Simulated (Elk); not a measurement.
# A metal with nuclear charge 72.19 (Hf–Ta)

The nuclei carry fractional charges, and the cell as many electrons: an alchemical model of alloying.

Elk 11.2.3 (with local patches), all-electron APW+lo, PBE, scalar-relativistic bands, R·Kmax = 7.5, lmax = 8, energies extrapolated to zero smearing, Fermi–Dirac smearing of 0.082 eV, spheres of 2.60 bohr, meshes bcc 15×15×15, fcc 15×15×15, hcp 14×14×8; all structures at 22.84 Å³/atom, hcp at c/a = 1.62. For eight real non-magnetic metals such differences agreed with a second LAPW code within 2 meV/atom on the same meshes, but the meshes themselves leave up to 10 meV/atom. N(EF) comes from the interpolated density of states. The volume was set, not relaxed.

```csv
structure,"E − E(bcc, no spin) (meV/atom)","N(EF), interpolated DOS (states/eV/atom)"
bcc,0.0,2.02
fcc,?,?
hcp,-105.3,1.28
```

What belongs in the row "fcc", column "N(EF), interpolated DOS (states/eV/atom)"?

1.61.

Give the missing entry: row "fcc", column "E − E(bcc, no spin) (meV/atom)".

-80.4.

Timing: 3 timed runs behind this needed 19 to 49 s of wall time each, on one thread of Arm Neoverse V2. Launch command: `OMP_NUM_THREADS=1 elk`. The hosts were shared with other jobs, which can slow a run.
